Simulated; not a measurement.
Level of theory: DFT PBE, scalar-relativistic, plane waves, PAW. All cells share a 420 eV cutoff and Γ-centred k meshes spaced at most about 0.3 Å⁻¹ (about 0.25 or finer for metals, 2π included). No spin polarisation.

All energies are static (0 K, no zero-point motion).

Two relaxed structures of GeBi5O:

A.

```cif
data_structure
_symmetry_space_group_name_H-M 'P4/nmm:1'
_symmetry_Int_Tables_number 129
_cell_length_a 4.1314
_cell_length_b 4.1314
_cell_length_c 22.1801
_cell_angle_alpha 90.000
_cell_angle_beta 90.000
_cell_angle_gamma 90.000
_cell_volume 378.58
loop_
_atom_site_label
_atom_site_type_symbol
_atom_site_symmetry_multiplicity
_atom_site_Wyckoff_symbol
_atom_site_fract_x
_atom_site_fract_y
_atom_site_fract_z
_atom_site_occupancy
Ge1 Ge 2 c 0.50000 0.00000 0.54824 1
Bi1 Bi 2 c 0.50000 0.00000 0.05420 1
Bi2 Bi 2 c 0.00000 0.50000 0.76984 1
Bi3 Bi 2 c 0.50000 0.00000 0.69298 1
Bi4 Bi 2 c 0.00000 0.50000 0.58528 1
Bi5 Bi 2 c 0.00000 0.50000 0.15277 1
O1 O 2 a 0.00000 0.00000 0.00000 1
```

B.

```cif
data_structure
_symmetry_space_group_name_H-M 'P3m1'
_symmetry_Int_Tables_number 156
_cell_length_a 3.4294
_cell_length_b 3.4294
_cell_length_c 19.0229
_cell_angle_alpha 90.000
_cell_angle_beta 90.000
_cell_angle_gamma 120.000
_cell_volume 193.75
loop_
_atom_site_label
_atom_site_type_symbol
_atom_site_symmetry_multiplicity
_atom_site_Wyckoff_symbol
_atom_site_fract_x
_atom_site_fract_y
_atom_site_fract_z
_atom_site_occupancy
Ge1 Ge 1 a 0.00000 0.00000 0.08494 1
Bi1 Bi 1 c 0.66667 0.33333 0.88012 1
Bi2 Bi 1 b 0.33333 0.66667 0.72952 1
Bi3 Bi 1 a 0.00000 0.00000 0.56651 1
Bi4 Bi 1 b 0.33333 0.66667 0.25338 1
Bi5 Bi 1 c 0.66667 0.33333 0.40659 1
O1 O 1 b 0.33333 0.66667 0.04394 1
```

Question: Which form is favoured at zero pressure, and by what margin per atom?

Answer: A is lower, by 68 meV/atom. A has space group P4/nmm (No. 129), 27.0 Å³/atom and no gap on its mesh; B has space group P3m1 (No. 156), 27.7 Å³/atom and no gap. Counting Bi or Ge atoms around O (for each partner element, those within 1.25 times its shortest distance or 1.15 times the sum of covalent radii, where it is the nearest in units of that sum or under 1.3), A has O 4 and B has O 3. Both come from invented guesses. The lowest form computed isn't among them: it has space group P4/nmm (No. 129), 27.9 Å³/atom and lies 43 meV/atom below the best shown.

Spin–orbit coupling, which can matter for Bi, is left out. Cells relaxed within their symmetry can be saddle points. Some structure types and database cells were kept out of the candidates from the start, so a known form may be missing.
